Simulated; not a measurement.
Structures of Bi3B: which is lowest?

Plane-wave DFT with scalar-relativistic PAW potentials, cutoff 420 eV, Γ-centred meshes chosen by cell and gap, Gaussian smearing with energies taken to zero width. Every cell was relaxed (cell and atoms) in a run of its own, within the symmetry of its start. Functional: PBE.

Relaxed structures (starts from databases or built by putting these elements on another compound's sites):
A. Pm-3m, 4 atoms in the computed cell, a = 5.107 Å; sites (symmetry × multiplicity) B m-3m × 1, Bi 4/mm.m × 3; start: built
B. P6_3/mmc, 8 atoms in the computed cell, a = 8.796 Å, c = 3.492 Å; sites (symmetry × multiplicity) B -6m2 × 2, Bi mm2 × 6; start: built

Task: Rank them by energy. Could pressure change the order?

Result:
| structure | group | E − E(lowest) (meV/atom) | V (Å³/atom) | gap on mesh (eV) |
| --- | --- | --- | --- | --- |
| B | P6_3/mmc | 0.0 | 29.25 | 0.00 |
| A | Pm-3m | 318 | 33.31 | 0.00 |

B is lowest, 318 meV/atom under A. The lowest is also the densest of these, so pressure wouldn't bring one of the others in at first order. Other structures may lie lower than all of these, and vibrations aren't counted.

Spin-orbit coupling is left out, which matters for the bands of heavy elements. For Tl, Pb and Bi spin-orbit coupling shifts energies too.

Cost: of two timed runs behind this (PBE cell relaxation; inputs of 4 to 8 atoms), the shorter needed 21 s of wall time and the longer 3.2 min, on one thread of Arm Neoverse V2. Launch command: `dft run input.yaml --threads 1 --pin off --max-ram 2560MiB --backend cpu --events-out ev --progress --plain --runs-dir out`. The hosts were shared with other jobs. The program was a development build.
